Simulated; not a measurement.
# SnSO under changes of volume

One of the cells (19.084 Å³/atom); the others are scaled copies at fixed shape and fractional positions:

```
Sn S O
1.0
     0.00000    2.43361    6.97582
     1.68623    0.00000    6.97582
     1.68623    2.43361    0.00000
Sn S O
1 1 1
Direct
  0.00427 0.00427 0.99573
  0.33635 0.33635 0.66365
  0.65939 0.65939 0.34061
```

The cell was built by a generator and needn't be a form met in nature.

- Program: an electronic-structure code
- Functional: PBE
- Potentials or basis: all-electron LAPW, scalar-relativistic
- Cutoff: 223 eV (chosen from the basis error)
- Basis error allowed: 0.001 eV/atom
- k mesh: 10 × 10 × 10
- Occupations: fermi-dirac, width 0.05 eV
- Spin: no spin polarisation

```csv
volume (Å³/atom),energy over the lowest point (meV/atom),pressure (GPa),largest force (eV/Å)
17.939,0.00,-1.8,2.302
18.321,5.97,-3.1,2.187
18.702,14.64,-4.1,2.079
19.084,25.71,-5.1,1.977
19.466,?,?,?
19.848,53.90,-6.6,1.877
20.229,70.52,-7.2,1.867
```

**Question.** What does the run at 19.466 Å³/atom give?

**Answer.** Energy over the lowest point 38.89 meV/atom; pressure -5.9 GPa; largest force 1.887 eV/Å.

Worked out: A Birch-Murnaghan fit of order 3 (a polynomial in V^(-2/3)) to the other rows has its minimum at 17.42 Å³/atom, just outside them, with B0 = V·E''(V) = 69 GPa and B' = 4.7 at fixed shape and positions, which overstates the stiffness. It gives 38.88 meV/atom at 19.466 Å³/atom, against the run's 38.89, and -dE/dV = -5.9 GPa, against -5.9.

Energies are extrapolated to zero smearing.

Caveats: forces of over 1 eV/Å show positions far from the minimum, so gaps and moduli don't describe the material at rest.

Run times: 7 timed runs behind this (PBE single point; inputs of 3 atoms) took 51 to 65 s of wall time each (median 56 s), on 2 threads of AMD EPYC 7R43 (Zen 3). Launch command: `dft run input.yaml --threads 2 --pin off --max-ram 6144MiB --backend cpu --events-out ev --progress --plain --runs-dir out`. The hosts were shared, and the program was a development build.
